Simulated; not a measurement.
Is this VMo3S8 structure stable?

The cell was found from a structure generator's guess, not taken from experiment.

Theory: DFT PBE, scalar-relativistic, plane waves, PAW. Plane waves to 420 eV, a 12×12×2 mesh through Γ for the 12-atom cell and 0.10 eV Gaussian smearing; collinear spin.

Space group P-6m2 (No. 187). a = 3.184 Å, b = 3.184 Å, c = 28.789 Å, α = 90.00°, β = 90.00°, γ = 120.00°
```
atom  site  symmetry       x       y       z
   V    1a      -6m2  0.0000  0.0000  0.0000
  Mo    2h       3m. 0.3333  0.6667  0.2443
  Mo    1b      -6m2  0.0000  0.0000  0.5000
   S    2g       3m. 0.0000  0.0000  0.2985
   S    2g       3m. 0.0000  0.0000  0.8100
   S    2h       3m. 0.3333  0.6667  0.0516
   S    2h       3m. 0.3333  0.6667  0.5543
```

Formation energies are uncorrected and refer to the elements' standard structures at the same level.

Question: These tests were run: energy against the elements; phonons at Γ. What do they show?

Answer:

| test | result |
| --- | --- |
| energy against the elements | −0.89 eV/atom |
| phonons at Γ | lowest optical mode ≈0 cm⁻¹ |

It fails none of these tests outright. Whether a mixture of other phases lies lower isn't tested here. Phonons away from Γ weren't computed. Undecided: phonons at Γ (too near zero for this accuracy).

Weakly bound directions are ill-defined at this level, which has no dispersion term. No Hubbard U is applied to the 3d shell of V. The reference form of S is held partly by dispersion forces, which this level lacks. Another magnetic order may lie lower. The run for the phonons used a 12×12×2 k mesh and Gaussian smearing of 0.20 eV. The cell carries site moments V 0.8 μB.

Wall-clock times, where recorded: PBE single point (12 atoms), 20 s; PBE cell relaxation (2 runs, 12 atoms), 89 s to 6.3 min each; PBE phonon run, 56 min. They ran on 4 threads of Intel Xeon at 2.7 GHz. Launch command: `dft run input.yaml --threads 4 --pin off --max-ram 8192MiB --backend cpu --events-out ev --progress --plain --runs-dir out`. The times give a sense of scale, and aren't a controlled comparison. The hosts were shared, so the times are rough. The program was a development build.
